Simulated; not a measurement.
An input:

```yaml
crystal:
  lattice:
    - [0.0, 1.9996579419, 1.9996579419]
    - [1.9996579419, 0.0, 1.9996579419]
    - [1.9996579419, 1.9996579419, 0.0]
  atoms:
    - { symbol: Ag, position: [0.0, 0.0, 0.0] }
hamiltonian:
  xc: lda
  pseudopotentials:
    kind: paw
    paw:
      Ag: "pseudopotentials/Ag.paw"
basis:
  ecutwfc: 420
  fft_grid_basis: typed
kpoints:
  mp_grid: { grid: [13, 13, 13], shift: [0, 0, 0] }
magnetization:
  spin_polarized: false
scf:
  occupations: { method: cold, width: 0.2 }
  lower_state_search: "off"
output:
  stress: true
```

and its output:

```
Warning: the record states the generating functional pbe (its physics header spells it `PBE`), which answers neither for hamiltonian.xc's functional nor for the lda family's — results may be inconsistent (PPs are generated against a specific XC)
Engine: dft, x86_64-unknown-linux-gnu
Pseudopotentials: kind: paw
Pseudopotential: Ag, paw, valence charge 19, recommended cutoff 420 eV (normal) 
Functional definition: SPW92
  exchange = slater_x
  correlation = pw_c
Crystal: 1 atoms, lattice volume = 15.992 Å³
Basis set: ecut = 420 eV, 331 PW (Γ)
Bands: 14, of which v1, the nominal top of the filled ones, is band 10 counted from 1 (9 counted from 0)
Symmetry: 48 space group operations
Space group: Fm-3m (ITA 225), of the structure as read, at distance tolerance 2.5e-5 Å
k-points: 84 of 2197
Non-local potential: Ag, projectors of the file, l = 0: 3, l = 1: 2, l = 2: 2, l = 3: 1
PAW form: soft (Blöchl's): semilocal exchange-correlation on the pseudo side does not see the compensation charge
PAW frozen core: Ag, regenerated for the run's functional, and the local potential with it (the file was generated under x = pbe(κ = 0.804, μ = 0.2195149727645171), c = pbe(β = 0.06672455060314922))
PAW one-centre angular grid: Ag, 590 points (default); XC on 64 Gauss nodes
Initial density: superposition of atomic densities (neutral atoms: chi_scale 0, normalization atom), corrected by the library's trained network
Initial wavefunctions: pseudopotential atomic-orbital guess
Functional: x = slater, c = lda
SCF iter   1: F=—  HF=-7458.163160 eV  |F-HF|=—  |Δ(HF+E_count)|=         —  Δρ=1.44e-2  dr2=2.75e-2  ethr=1.77e-3  ⟨swp⟩=4.1  Hψ=5565  notcnv=0
SCF iter   2: F=—  HF=-7458.154971 eV  |F-HF|=—  |Δ(HF+E_count)|=   8.19e-3  S|Δr|=    0.00e0  Δρ=4.77e-3  dr2=2.45e-3  ethr=1.45e-4  ⟨swp⟩=1.3  Hψ=1942  notcnv=0
SCF iter   3: F=—  HF=-7458.154165 eV  |F-HF|=—  |Δ(HF+E_count)|=   8.06e-4  S|Δr|=    0.00e0  Δρ=1.37e-3  dr2=7.33e-5  ethr=1.29e-5  ⟨swp⟩=2.3  Hψ=1563  notcnv=0
SCF iter   4: F=—  HF=-7458.154165 eV  |F-HF|=—  |Δ(HF+E_count)|=   8.15e-8  S|Δr|=    0.00e0  Δρ=1.66e-4  dr2=9.08e-7  ethr=3.86e-7  ⟨swp⟩=2.0  Hψ=1929  notcnv=0
SCF iter   5: F=-7458.154166 eV  HF=-7458.154166 eV  |F-HF|=2.48e-8  |Δ(HF+E_count)|=   5.01e-7  S|Δr|=    0.00e0  Δρ=1.72e-5  dr2=3.53e-8  ethr=5.26e-10  ⟨swp⟩=4.0  Hψ=3790  notcnv=0
SCF 1 converged in 5 iterations: F = -7458.154166 eV  dr2 = 3.53e-8
SCF converged after 5 iterations
Stability not checked: this state was not tested for a lower state beside it, because cold or Methfessel-Paxton smearing, or corrected tetrahedra, fill the levels in a way that the test cannot read (fill_not_monotonic; see scf.lower_state_search)
Free energy (F): -7458.154166 eV
Harris-Foulkes:  -7458.154166 eV  (|F-HF|=2.48e-8)
Internal energy: -7458.153284 eV  (E = F + TS)
E sigma→0 (E₀):  -7458.153872 eV
Entropy (-TS):   -0.000882 eV (-0.882 meV/atom)
Fermi energy:    18.662315 eV
--- Per-component energies (eV) ---
  E_band       = -215.380388
  E_kinetic    = 528.314530
  E_local      = -2096.972377  (includes V_loc(G=0)·N_el)
  E_nonlocal   = 86.151362
  E_hartree    = 957.650035
  E_xc         = -184.339555
  E_vxc        = -235.467016  (∫ρ·V_xc dr)
  E_paw        = -3770.002691  (= ΣΔE_a)
  E_vpaw       = -412.695552  (= ΣTr[D̂ρ^β])
  E_aug_tail   = 0.000244  (compensation charges beyond the density's cutoff)
  E_ewald      = -2979.679640
  E_core_change = 0.724807  (= ΣΔE_core)
  E_smearing   = -0.000882  (= −TS)
  E_closure    = 0.000000  (closes the sum)
  Σ components = -7458.154166   (vs F -7458.154166, Δ=0.00e0)
--- Stress (GPa, compression-positive) ---
       -0.084740      -0.000000      -0.000000
        0.000000      -0.084740      -0.000000
       -0.000000       0.000000      -0.084740
  P = ⅓ Tr σ = -0.0847 GPa (-0.847 kbar)
```

Command:

```sh
dft run input.yaml --threads 2 --pin off --max-ram 5120MiB --backend cpu --events-out ev --progress --plain --runs-dir out
```

On 2 threads of Intel(R) Xeon(R) 6975P-C (Granite Rapids) (shared host) this took about 0.45 s of wall time and 0.7 s of CPU time, with 0.4 GiB at the peak.
